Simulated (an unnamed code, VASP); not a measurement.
**Cross-check of WS2 (monolayer WS2) between VASP and the unnamed code**

One calculation is typed for both programs; each brings its own data sets. How far apart do they land? The cell is taken from a series of runs on this material, whose earlier steps may have relaxed, scaled, displaced or heated it; both programs get it as it stands.

Main program and level: unnamed code; plane waves, with VASP 6.6.1 beside it; HSE06.

## Step 1: The starting structure

The cell holds 3 atoms: 1 W and 2 S. Its edges and angles: a = 3.153 Å, b = 3.153 Å, c = 20.000 Å, α = 90.0°, β = 90.0°, γ = 120.0°. Vacuum lies along c.

As a file:

```cif
data_structure
_symmetry_space_group_name_H-M 'P 1'
_symmetry_Int_Tables_number 1
_cell_length_a 3.1530
_cell_length_b 3.1530
_cell_length_c 20.0000
_cell_angle_alpha 90.000
_cell_angle_beta 90.000
_cell_angle_gamma 120.000
_cell_volume 172.19
loop_
_atom_site_label
_atom_site_type_symbol
_atom_site_fract_x
_atom_site_fract_y
_atom_site_fract_z
_atom_site_occupancy
W1 W 0.33333 0.66667 0.50000 1
S2 S 0.66667 0.33333 0.57850 1
S3 S 0.66667 0.33333 0.42150 1
```

## Step 2: unnamed code: single point, HSE06

The unnamed code runs on its default PAW (the set named soft_2) files.

With cell and atoms fixed, the geometry can't cause a difference; cores, projectors, grids and the points listed under the comparison can.

File input.yaml:

```yaml
crystal:
  lattice:
    - [3.153, 0.0, 0.0]
    - [-1.5765, 2.7305780981, 0.0]
    - [0.0, 0.0, 20.0]
  atoms:
    - { symbol: W, position: [0.3333333333, 0.6666666667, 0.5] }
    - { symbol: S, position: [0.6666666667, 0.3333333333, 0.5785] }
    - { symbol: S, position: [0.6666666667, 0.3333333333, 0.4215] }
hamiltonian:
  xc: hse06
kpoints:
  mp_grid: { grid: [6, 6, 1] }
scf:
  occupations: { method: fixed }
  convergence: { dr2_threshold: 1.0e-11 }
output:
  eigenstates:
    kpoints:
      - [-0.022581699, 0.01129085, 0.0]
      - [-0.015054466, 0.007527233, 0.0]
      - [-0.007527233, 0.003763617, 0.0]
      - [0.0, 0.0, 0.0]
      - [0.007527233, -0.003763617, 0.0]
      - [0.015054466, -0.007527233, 0.0]
      - [0.022581699, -0.01129085, 0.0]
      - [0.322042484, 0.322042484, 0.0]
      - [0.3258061, 0.3258061, 0.0]
      - [0.329569717, 0.329569717, 0.0]
      - [0.333333333, 0.333333333, 0.0]
      - [0.33709695, 0.33709695, 0.0]
      - [0.340860566, 0.340860566, 0.0]
      - [0.344624183, 0.344624183, 0.0]
```

The run is started by

```
dft run input.yaml --threads 2 --pin off --max-ram 4096MiB --backend cpu --events-out ev --progress --plain --runs-dir out
```

Numbers of over 12 decimals in the logs are rounded to 6 here.

The program printed:

```text
Engine: dft, aarch64-unknown-linux-gnu
Pseudopotentials: kind: paw
Pseudopotential: W, paw, valence charge 14, recommended cutoff 420 eV (normal), W.paw
Pseudopotential: S, paw, valence charge 6, recommended cutoff 420 eV (normal), S.paw
Functional definition: HSE06
  parameter a = 0.25
  parameter omega = 0.11/bohr
  exchange = pbe_x - a*pbe_x_sr(omega) + a*exact_x_sr(omega)
  correlation = pbe_c
davidson cushion auto → on  (no smearing: the cushion is to keep the highest requested band from converging to the state above it; pin scf.eigensolver.cushion to override)
Crystal: 3 atoms, lattice volume = 172.190 Å³
Basis set: ecut = 420 eV, 3331 PW (Γ)
Bands: 17, of which v1, the nominal top of the filled ones, is band 13 counted from 1 (12 counted from 0)
Symmetry: 12 space group operations
Space group: P-6m2 (ITA 187), of the structure as read, at distance tolerance 5.6e-5 Å
k-points: 7 of 36 (time reversal used)
Non-local potential: W, projectors of the file, l = 0: 3, l = 1: 2, l = 2: 2, l = 3: 1
Non-local potential: S, projectors of the file, l = 0: 2, l = 1: 2, l = 2: 2
PAW form: soft (Blöchl's): semilocal exchange-correlation on the pseudo side does not see the compensation charge
PAW frozen core: W, regenerated for the run's functional, and the local potential with it (the file was generated under x = pbe(κ = 0.804, μ = 0.219515), c = pbe(β = 0.066725))
PAW frozen core: S, regenerated for the run's functional, and the local potential with it (the file was generated under x = pbe(κ = 0.804, μ = 0.219515), c = pbe(β = 0.066725))
PAW one-centre angular grid: W, 590 points (default); XC on 64 Gauss nodes
PAW one-centre angular grid: S, 110 points (default); XC on 64 Gauss nodes
Initial density: superposition of atomic densities (neutral atoms: chi_scale 0, normalization atom), corrected by the library's trained network
Initial wavefunctions: pseudopotential atomic-orbital guess
Functional: x = pbe(κ = 0.804, μ = 0.219515), c = pbe(β = 0.066725), warm-up for x = pbe(κ = 0.804, μ = 0.219515) + 0.25 (exact − pbe) at short range (hse, ω = 0.207870 Å⁻¹), c = pbe(β = 0.066725); HSE06 as pw.x's `hse` composes it (authors' and Libxc's form: `xc: wpbeh`)
SCF iter   1: F=—  HF=-12191.407142 eV  |F-HF|=—  |Δ(HF+E_count)|=         —  Δρ=3.27e-3  dr2=9.44e-3  ethr=1.77e-3  ⟨swp⟩=5.7  Hψ=530  notcnv=0
preconditioner: auto → none  [insulator: Δε(μ)=1.956 eV  Ē_g=8.848 eV  n_scr=12 (ndim 8)  ℏωp=12.0 eV  f_vac=0.662]
SCF iter   2: F=—  HF=-12191.411522 eV  |F-HF|=—  |Δ(HF+E_count)|=   4.38e-3  Δρ=1.56e-3  dr2=2.68e-3  ethr=3.63e-5  ⟨swp⟩=4.0  Hψ=350  notcnv=0
SCF iter   3: F=—  HF=-12191.415116 eV  |F-HF|=—  |Δ(HF+E_count)|=   3.59e-3  Δρ=1.31e-3  dr2=8.63e-3  ethr=1.03e-5  ⟨swp⟩=4.0  Hψ=380  notcnv=0  recentre
iter 4 solved again at ethr=5.11e-7 eV; its pass at ethr=1.03e-5 eV (dr2=1.33e-4 eV) is discarded
SCF iter   4: F=-12191.414299 eV  HF=-12191.414163 eV  |F-HF|=1.37e-4  |Δ(HF+E_count)|=   9.54e-4  Δρ=3.89e-4  dr2=1.34e-4  ethr=5.11e-7  ⟨swp⟩=2.7  Hψ=595  notcnv=0
SCF 1 stopped early in 4 iterations: F = -12191.414299 eV  dr2 = 1.34e-4
  greatest PAW one-centre occupation: 0.999 electrons in one spin orbital (limit 2), on the W atom at site 0 (counted from 0), in its partial waves of l = 0
Initial density: handed on by an earlier stage of this run
Initial wavefunctions: those handed on with the density
Functional: x = pbe(κ = 0.804, μ = 0.219515) + 0.25 (exact − pbe) at short range (hse, ω = 0.207870 Å⁻¹), c = pbe(β = 0.066725); HSE06 as pw.x's `hse` composes it (authors' and Libxc's form: `xc: wpbeh`)
Exchange kernel: α = 0.2500, screened, ω = 0.2079 Å⁻¹, Wigner–Seitz truncation, v(0) = 1043.7253 eV·Å³, q-mesh 6×6×1, nearest image of the exchange supercell L = 18.92 Å, pair-density grid 15×15×90, without the augmentation charges, whose exchange is taken in its separable form by FFT convolution over the k-point mesh (sized by the pseudopotential files, 20×20×135 at the most), smooth part of the exact exchange by density-matrix convolution
Frozen-core exchange: fock
SCF iter   1: F=—  HF=-12193.475567 eV  |F-HF|=—  |Δ(HF+E_count)|=         —  Δρ=3.98e-3  dr2=5.01e-2  ethr=5.14e-6  ⟨swp⟩=6.7  Hψ=588  notcnv=0
preconditioner: auto → none  [insulator: Δε(μ)=2.456 eV  Ē_g=10.328 eV  n_scr=12 (ndim 8)  ℏωp=12.0 eV  f_vac=0.663]
SCF iter   2: F=—  HF=-12193.477520 eV  |F-HF|=—  |Δ(HF+E_count)|=   1.95e-3  Δρ=3.56e-3  dr2=8.34e-2  ethr=5.14e-6  ⟨swp⟩=5.0  Hψ=494  notcnv=0
SCF iter   3: F=—  HF=-12193.463095 eV  |F-HF|=—  |Δ(HF+E_count)|=   1.44e-2  Δρ=1.07e-3  dr2=1.73e-3  ethr=5.14e-6  ⟨swp⟩=4.7  Hψ=454  notcnv=0
SCF iter   4: F=—  HF=-12193.468387 eV  |F-HF|=—  |Δ(HF+E_count)|=   5.29e-3  Δρ=5.48e-4  dr2=3.07e-4  ethr=4.61e-6  ⟨swp⟩=3.1  Hψ=369  notcnv=0
SCF iter   5: F=—  HF=-12193.468291 eV  |F-HF|=—  |Δ(HF+E_count)|=   9.58e-5  Δρ=1.85e-4  dr2=3.66e-5  ethr=1.11e-6  ⟨swp⟩=3.0  Hψ=316  notcnv=0
SCF iter   6: F=—  HF=-12193.468400 eV  |F-HF|=—  |Δ(HF+E_count)|=   1.08e-4  Δρ=7.62e-5  dr2=1.04e-5  ethr=9.38e-8  ⟨swp⟩=3.6  Hψ=348  notcnv=0
SCF iter   7: F=-12193.468397 eV  HF=-12193.468397 eV  |F-HF|=7.26e-8  |Δ(HF+E_count)|=   2.70e-6  Δρ=6.48e-6  dr2=6.66e-7  ethr=3.78e-8  ⟨swp⟩=3.0  Hψ=279  notcnv=0
SCF 2 stopped early in 7 iterations: F = -12193.468397 eV  dr2 = 6.66e-7
hybrid outer 1: dexx = +6.785e-3 eV, tail = 7.78e-6 eV
Exchange kernel: α = 0.2500, screened, ω = 0.2079 Å⁻¹, Wigner–Seitz truncation, v(0) = 1043.7253 eV·Å³, q-mesh 6×6×1, nearest image of the exchange supercell L = 18.92 Å, pair-density grid 15×15×90, without the augmentation charges, whose exchange is taken in its separable form by FFT convolution over the k-point mesh (sized by the pseudopotential files, 20×20×135 at the most), smooth part of the exact exchange by density-matrix convolution
Frozen-core exchange: fock
SCF iter   1: F=—  HF=-12193.468378 eV  |F-HF|=—  |Δ(HF+E_count)|=         —  Δρ=2.64e-5  dr2=7.62e-7  ethr=1.50e-7  ⟨swp⟩=3.0  Hψ=311  notcnv=0
preconditioner: auto → none  [insulator: Δε(μ)=2.434 eV  Ē_g=10.277 eV  n_scr=12 (ndim 8)  ℏωp=12.0 eV  f_vac=0.663]
iter 2 solved again at ethr=1.74e-10 eV; its pass at ethr=2.71e-9 eV (dr2=4.53e-8 eV) is discarded
SCF iter   2: F=—  HF=-12193.468378 eV  |F-HF|=—  |Δ(HF+E_count)|=   2.60e-7  Δρ=8.96e-6  dr2=5.88e-8  ethr=1.74e-10  ⟨swp⟩=2.6  Hψ=621  notcnv=0
SCF iter   3: F=—  HF=-12193.468378 eV  |F-HF|=—  |Δ(HF+E_count)|=   9.45e-8  Δρ=2.06e-6  dr2=5.68e-9  ethr=1.74e-10  ⟨swp⟩=3.6  Hψ=324  notcnv=0
SCF iter   4: F=—  HF=-12193.468378 eV  |F-HF|=—  |Δ(HF+E_count)|=   1.32e-9  Δρ=2.61e-7  dr2=2.77e-10  ethr=1.82e-11  ⟨swp⟩=3.0  Hψ=289  notcnv=0
SCF iter   5: F=—  HF=-12193.468378 eV  |F-HF|=—  |Δ(HF+E_count)|=   1.74e-9  Δρ=2.79e-7  dr2=8.62e-11  ethr=1.03e-12 (applied; sched 1.00e-12)  ⟨swp⟩=4.3  Hψ=390  notcnv=0
SCF iter   6: F=—  HF=-12193.468378 eV  |F-HF|=—  |Δ(HF+E_count)|=  1.46e-11  Δρ=4.34e-8  dr2=1.47e-11  ethr=1.00e-12  ⟨swp⟩=2.0  Hψ=266  notcnv=0
SCF iter   7: F=-12193.468378 eV  HF=-12193.468378 eV  |F-HF|=1.09e-11  |Δ(HF+E_count)|=  6.37e-11  Δρ=5.90e-8  dr2=3.48e-12  ethr=1.00e-12  ⟨swp⟩=3.1  Hψ=279  notcnv=0
SCF 3 converged in 7 iterations: F = -12193.468378 eV  dr2 = 3.48e-12
  greatest PAW one-centre occupation: 0.998 electrons in one spin orbital (limit 2), on the W atom at site 0 (counted from 0), in its partial waves of l = 0
hybrid outer 2: dexx = +1.802e-7 eV, tail = 3.24e-9 eV, Δε = 1.68e-3 eV (about 3.40e-5 eV left of the loop's levels)
NSCF: frozen V_eff on 14 k-points
hybrid SCF converged: 2 outer / 14 inner (+4 warm-up), last move |dexx| = 1.80e-7 eV, tail = 3.24e-9 eV
Stability not checked: this state was not tested for a lower state beside it, because the functional holds exact exchange (a hybrid, or Hartree-Fock), whose exchange loop this test does not read (fock_operator; see scf.lower_state_search)
Free energy (F): -12193.468378 eV
Frozen-core exchange: fock
Harris-Foulkes:  -12193.468378 eV  (|F-HF|=1.09e-11)
Internal energy: -12193.468378 eV  (E = F + TS)
E sigma→0 (E₀):  -12193.468378 eV
Fermi energy:    -0.898048 eV
--- Per-component energies (eV) ---
  E_band       = -532.808109
  E_kinetic    = 664.636177
  E_local      = -16007.279789  (includes V_loc(G=0)·N_el)
  E_nonlocal   = 57.902099
  E_hartree    = 7671.940218
  E_xc         = -369.001348
  E_vxc        = -330.972065  (∫ρ·V_xc dr)
  E_exx        = -63.356727  (= α·E_x^exact, valence–valence)
  E_paw        = -9793.766516  (= ΣΔE_a)
  E_vpaw       = -134.261428  (= ΣTr[D̂ρ^β])
  E_aug_tail   = -0.000062  (compensation charges beyond the density's cutoff)
  E_ewald      = 5648.567104
  E_core_change = -3.109535  (= ΣΔE_core)
  E_smearing   = -0.000000  (= −TS)
  E_closure    = -0.000000  (closes the sum)
  Σ components = -12193.468378   (vs F -12193.468378, Δ=0.00e0)
--- Band table (eV; the first three rows and the last of 7) ---
  k-point 0: bands = [... 9 lower, -3.4692, -2.7016, -2.7016, -1.0484, 2.8016, 2.8016, 2.9213, 2.9213]
  k-point 1: bands = [... 9 lower, -3.6845, -3.3964, -2.6152, -1.4021, 2.1131, 2.5457, 2.7169, 3.6030]
  k-point 2: bands = [... 9 lower, -4.3967, -3.2358, -2.7557, -2.3353, 2.3625, 2.4080, 3.6035, 4.5804]
  k-point 6: bands = [... 9 lower, -5.3969, -4.6850, -3.7622, -0.8980, 1.5356, 3.2131, 4.0427, 5.8445]
```

Run time: 3.4 min. Hardware: 2 threads of Arm Neoverse N1, shared host; peak memory 1.7 GiB.

## Step 3: VASP: single point, HSE06

The same cell, functional and mesh now go to VASP, with its own data sets.

Lines of VASP's logs that name or quote its potential files are left out.

The run reads the wave functions of an earlier VASP run, which isn't shown here.

File INCAR:

```
SYSTEM = WS2
PREC = Accurate
ENCUT = 400
EDIFF = 1E-06
NELM = 100
ISMEAR = 0
SIGMA = 0.01
LREAL = .FALSE.
ALGO = Normal
LHFCALC = .TRUE.
AEXX = 0.25
GGA = PE
HFSCREEN = 0.208
LASPH = .TRUE.
NBANDS = 15
PRECFOCK = Fast
LORBIT = 11
LWAVE = .FALSE.
LCHARG = .FALSE.
KPAR = 4
NCORE = 2
ISIF = 2
```

File POSCAR:

```
WS2
1.0
    3.1530000000      0.0000000000      0.0000000000
   -1.5765000000      2.7305780981      0.0000000000
    0.0000000000      0.0000000000     20.0000000000
W S
1 2
Direct
    0.3333333333      0.6666666667      0.5000000000
    0.6666666667      0.3333333333      0.5785000000
    0.6666666667      0.3333333333      0.4215000000
```

File KPOINTS:

```
Automatic mesh
0
Gamma
6 6 1
0 0 0
```

The projector-augmented-wave data sets are W and S (PBE family, release 64).

The run is started by

```
mpirun -np 8 vasp_std
```

The program printed:

```text
[banner, memory and clock lines left out]
running    8 mpi-ranks, on    1 nodes
 distrk:  each k-point on    2 cores,    4 groups
 distr:  one band on    2 cores,    1 groups

 POSCAR found type information on POSCAR W S
 POSCAR found :  2 types and       3 ions
 LDA part: xc-table for (Slater+PW92), standard interpolation
 found WAVECAR, reading the header
 POSCAR, INCAR and KPOINTS ok, starting setup
 FFT: planning ... GRIDC
 FFT: planning ... GRID_SOFT
 FFT: planning ... GRID
 reading WAVECAR
 the WAVECAR file was read successfully
 initial charge from wavefunction
 entering main loop
       N       E                     dE             d eps       ncg     rms          rms(c)
DAV:   1    -0.282401389842E+02   -0.28240E+02   -0.86426E-01   245   0.116E+01    0.892E+00
DAV:   2    -0.282369143085E+02    0.32247E-02   -0.25256E-02   231   0.107E+00    0.519E+00
DAV:   3    -0.282363336022E+02    0.58071E-03   -0.52945E-03   273   0.484E-01    0.303E+00
DAV:   4    -0.282356160393E+02    0.71756E-03   -0.87293E-04   273   0.223E-01    0.184E+00
DAV:   5    -0.282355602083E+02    0.55831E-04   -0.53251E-04   280   0.138E-01    0.107E+00
DAV:   6    -0.282355382204E+02    0.21988E-04   -0.66597E-05   274   0.687E-02    0.604E-01
DAV:   7    -0.282355391376E+02   -0.91716E-06   -0.20877E-05   259   0.304E-02    0.353E-01
DAV:   8    -0.282355414459E+02   -0.23084E-05   -0.27271E-06   266   0.117E-02    0.214E-01
DAV:   9    -0.282355437818E+02   -0.23358E-05   -0.11322E-06   217   0.701E-03    0.128E-01
DAV:  10    -0.282355455013E+02   -0.17195E-05   -0.36225E-07   210   0.436E-03    0.746E-02
DAV:  11    -0.282355467022E+02   -0.12009E-05   -0.14951E-07   210   0.280E-03    0.451E-02
DAV:  12    -0.282355475731E+02   -0.87090E-06   -0.62477E-08   189   0.170E-03
   1 F= -.28235548E+02 E0= -.28235548E+02  d E =-.401134E-30
```

Parts of OUTCAR (step 3):

```text
ion  position               nearest neighbor table
   1  0.333  0.667  0.500-   2 2.40   3 2.40   2 2.40   3 2.40   2 2.40   3 2.40
   2  0.667  0.333  0.578-   1 2.40   1 2.40   1 2.40
   3  0.667  0.333  0.422-   1 2.40   1 2.40   1 2.40

  LATTYP: Found a hexagonal cell.
 ALAT       =     3.1530000000
 C/A-ratio  =     6.3431652395

 Subroutine GETGRP returns: Found 12 space group operations
 (whereof 12 operations were pure point group operations)

The static configuration has the point symmetry D_3h.

 Found      7 irreducible k-points:

   k-points           NKPTS =      7   k-points in BZ     NKDIM =     36   number of bands    NBANDS=     15

   dimension x,y,z NGX =    24 NGY =   24 NGZ =  140
   dimension x,y,z NGXF=    48 NGYF=   48 NGZF=  280

   ENCUT  =  400.0 eV  29.40 Ry    5.42 a.u.   5.14  5.14 32.61*2*pi/ulx,y,z

   NELECT =      18.0000    total number of electrons

 k-points in reciprocal lattice and weights: Automatic mesh
   0.00000000  0.00000000  0.00000000       0.028
   0.16666667  0.00000000  0.00000000       0.167
   0.33333333  0.00000000  0.00000000       0.167
   0.50000000  0.00000000  0.00000000       0.083
   0.16666667  0.16666667  0.00000000       0.167
   0.33333333  0.16666667  0.00000000       0.333
   0.33333333  0.33333333  0.00000000       0.056

  exchange ACFDT corr.  =         0.00000000  see jH, gK, PRB 81, 115126

 average (electrostatic) potential at core
       1 -43.7229       2 -90.1298       3 -90.1298

 E-fermi :  -2.4605

 k-point     1 :       0.0000    0.0000    0.0000
  band No.  band energies     occupation
    ...
      5      -5.8139      2.00000
      6      -5.0942      2.00000
      7      -4.3341      2.00000
      8      -4.3341      2.00000
      9      -2.7303      2.00000
     10       1.1565      0.00000
     11       1.1565      0.00000
     12       1.2757      0.00000
     13       1.2757      0.00000
     14       3.1354      0.00000
    ...

 k-point     2 :       0.1667    0.0000    0.0000
  band No.  band energies     occupation
    ...
      5      -6.1852      2.00000
      6      -5.3235      2.00000
      7      -5.0301      2.00000
      8      -4.2505      2.00000
      9      -3.0794      2.00000
     10       0.4642      0.00000
     11       0.8953      0.00000
     12       1.0634      0.00000
     13       1.9452      0.00000
     14       3.7996      0.00000
    ...

 k-point     3 :       0.3333    0.0000    0.0000
  band No.  band energies     occupation
    ...
      5      -7.7117      2.00000
      6      -6.0326      2.00000
      7      -4.8833      2.00000
      8      -4.3787      2.00000
      9      -3.9960      2.00000
     10       0.6952      0.00000
     11       0.7325      0.00000
     12       1.9672      0.00000
     13       2.9025      0.00000
     14       5.0095      0.00000
    ...

  Total       -0.6353077     -0.6353077     -1.2763630      0.0000000     -0.0000000      0.0000000
  in kB       -5.9113429     -5.9113429    -11.8761645      0.0000000     -0.0000000      0.0000000
  external PRESSURE =      -7.8996168 kB  Pullay stress =       0.0000000 kB

  energy-cutoff  :      400.00
  volume of cell :      172.19
      direct lattice vectors                 reciprocal lattice vectors
     3.153000000  0.000000000  0.000000000     0.317158262  0.183111408  0.000000000
    -1.576500000  2.730578098  0.000000000     0.000000000  0.366222816  0.000000000
     0.000000000  0.000000000 20.000000000     0.000000000  0.000000000  0.050000000

 POSITION                                       TOTAL-FORCE (eV/Angst)
 -----------------------------------------------------------------------------------
     -0.00000      1.82039     10.00000        -0.000000     -0.000000      0.000000
      1.57650      0.91019     11.57000         0.000000      0.000000     -0.399435
      1.57650      0.91019      8.43000         0.000000      0.000000      0.399435
 -----------------------------------------------------------------------------------
    total drift:                               -0.000000     -0.000000      0.000000

  FREE ENERGIE OF THE ION-ELECTRON SYSTEM (eV)
  ---------------------------------------------------
  free  energy   TOTEN  =       -28.2355475731 eV

  energy  without entropy=      -28.2355475731  energy(sigma->0) =      -28.23554757

 total charge
# of ion       s       p       d       tot
------------------------------------------
    1        0.657   0.746   4.474   5.877
    2        1.354   2.371   0.000   3.726
    3        1.354   2.371   0.000   3.726
--------------------------------------------------
tot          3.365   5.489   4.474  13.329

[... 3 further parts left out ...]
```

This run has no spin polarisation, so a moment on W, if there is one, isn't seen. The k-mesh is coarse for exact exchange; levels may shift by about 0.1 eV on a finer one. The data set W keeps the semicore shell frozen, which is cheaper and a little less accurate.

## Step 4: Differences

Known differences besides the potentials themselves: exact exchange at q = 0 is treated differently, which shows on coarse meshes; VASP keeps PBE cores, the unnamed code makes them for the functional; fixed occupations in the unnamed code, narrow Gaussian smearing in VASP; the data sets hold 26 valence electrons in the unnamed code (on its default PAW (the set named soft_2) files) and 18 in VASP; the cutoff is 420 eV in the unnamed code and 400 eV in VASP; VASP takes a coarser grid for exact exchange (PRECFOCK = Fast). Total energies have different zeros and are not compared.

Both answers:

```csv
quantity,unnamed code,VASP,difference
gap on the k mesh (eV),2.434,2.417,+0.016
```

A gap on the mesh is an upper bound, since the band edges may lie between its points; neither run holds spin-orbit coupling, which can move the band edges of a compound of W. Where the cell holds vacuum, a pressure given here is an average over it and none of the material.

## Step 5: Summary of results

```yaml
difference_in_gap_on_the_k_mesh_single_point_hse06: 0.016 eV
```

What this shows: The difference in gap on the k mesh is 0.016 eV (single point, HSE06), within the 0.08 eV picked in this series as the mark of a large difference. The data sets hold unlike numbers of valence electrons (26 in the unnamed code and 18 in VASP), so part of the differences may come from the potentials. How closely two codes agree says nothing of how well the functional describes the real material.

[Lines on the potential files, build, host, timing and source positions are cut from VASP's logs without a mark.]

[Logs are printed without paths, hosts, clocks, repeated set-up lines and the standing remarks that a program may print on its own settings, such as how far it seeks lower states.]

[Hosts, paths, dates, database ids (printed as entryN), source tags and the programs' standing remarks are cut or masked in the printed files.]

[VASP runs that did not converge can be left out without a line of their own.]
